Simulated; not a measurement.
How MnSe answers to pressure

```
Mn Se
1.0
     0.00000    2.96576    2.96576
     2.96576    0.00000    2.96576
     2.96576    2.96576    0.00000
Mn Se
1 1
Cartesian
  0.0000 0.0000 0.0000
  1.4829 1.4829 1.4829
```

The cell was built from the zincblende type and relaxed in the same program, and has space group F-43m; it needn't be a known or the stable phase.

The magnetic state is the one reached from the start moments; no search over orders was made, so it needn't be the ground state.

Level of theory: DFT, PBE, all-electron LAPW, scalar-relativistic.

Sampling and basis: a Γ-centred 11×11×11 k mesh, Fermi–Dirac smearing of 0.05 eV, basis error target 1 meV/atom, spin-polarised from start moments Mn1 4 μB.

The cell is scaled evenly with fractional coordinates held.

```tsv
V/V(cell)	P (GPa)	cell moment (μB)
0.9700	1.47	4.946
1.0000	0.02	4.976
1.0300	-1.31	4.992
1.0600	-2.51	4.997
```

(1) From the rows at 0.9700 and 1.0300, what is the bulk modulus at the cell's volume?

(2) How does the moment scale with volume?

(3) Predict the row at V/V(cell) = 0.9405. How far is a linear estimate of P off?

Results:

(1) B = −ΔP/Δln V = −[(-1.31) − (1.47)]/0.06002 = 46.3 GPa.

(2) dln M/dln V = ln(4.992/4.946)/0.06002 = 0.15: expansion raises it.

(3) P = 2.98 GPa, moment 4.896 μB. The linear estimate P(cell) − B ln(V/V(cell)) = 2.86 GPa misses by 0.12 GPa, since the modulus grows under compression.

Run times: 5 timed runs behind this (inputs of 2 atoms) took 43 to 66 s of wall time each (median 58 s), on one thread (processor not recorded). Launch command: `dft run input.yaml --threads 1 --pin off --max-ram 3072MiB --backend cpu --events-out ev --progress --plain --runs-dir out`. The program was a development build.
